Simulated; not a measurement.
## An added Mg started as a split pair with a Pb atom in rocksalt PbTe, 65 atoms, charge +2

All numbers come from an electronic-structure code (PAW, plane waves, no spin–orbit coupling) at the single k point (¼, ¼, ¼) without its symmetry partners. The atoms were relaxed with PBEsol in a fixed cell; other functionals are single points on those atoms unless said otherwise. The valence top and gap of the host come from its small cell on a dense mesh, with the band extrema sought between the mesh points, lined up by the mean potential, PBEsol gap 0.64 eV, r²SCAN gap 0.99 eV. The charge correction uses an assumed dielectric constant of 400.

Cell: a = 12.880 Å, b = 12.880 Å, c = 12.880 Å, α = 90.00°, β = 90.00°, γ = 90.00°.

Nearest atoms after relaxation, from the placed atom (for vacancies from the middle of the vacant sites): Te at 2.78 Å, Te at 2.78 Å, Te at 2.78 Å, Te at 2.79 Å, Pb at 3.17 Å, Pb at 3.17 Å, Pb at 3.17 Å, Pb at 3.18 Å.

Chemical potentials μ are those of reference phases of the elements at zero temperature by the same functional (the usual solids, diamond for C, grey Sn, and the molecules H2, N2, O2, F2, Cl2, Br2 and S8).

| functional | E(defect) − E(host) − Σ nμ + q·E_VBM (eV) | monopole (eV) | alignment (eV) | formation energy at E_F = VBM (eV) | moment (μB) | wall time, shared host |
| --- | --- | --- | --- | --- | --- | --- |
| PBEsol | -1.15 | 0.02 | 0.04 | -1.09 | 0 (no spin) | 31 s on NVIDIA GB300 (relaxation) |
| r²SCAN | -1.04 | 0.02 | 0.05 | -0.97 | 0 (no spin) | 11 s on NVIDIA GB300 |

**Question.** How does the monopole term follow by hand for this cubic cell?

**Answer.** q²·α·e²/(4πε₀)/(2εL) with the Madelung constant α = 2.837 and e²/4πε₀ = 14.40 eV·Å: 4 × 2.837 × 14.40 / (2 × 400 × 12.880) = 0.02 eV.

r²SCAN one-electron levels near the gap (the ten most localised at most), from the host's valence top, not corrected for the charge's images:

```csv
level (eV),spin,filling,atoms sharing it,element of the atom with most weight
-0.22,both,2.00,54.2,spread
-0.16,both,2.00,46.9,spread
-0.16,both,2.00,47.0,spread
-0.13,both,2.00,40.7,spread
```

All elements are taken at their own reference at once; growth conditions shift these energies, within the limits that competing phases set.

One k point and a cell of this size can leave errors of several tenths of an eV in such numbers.
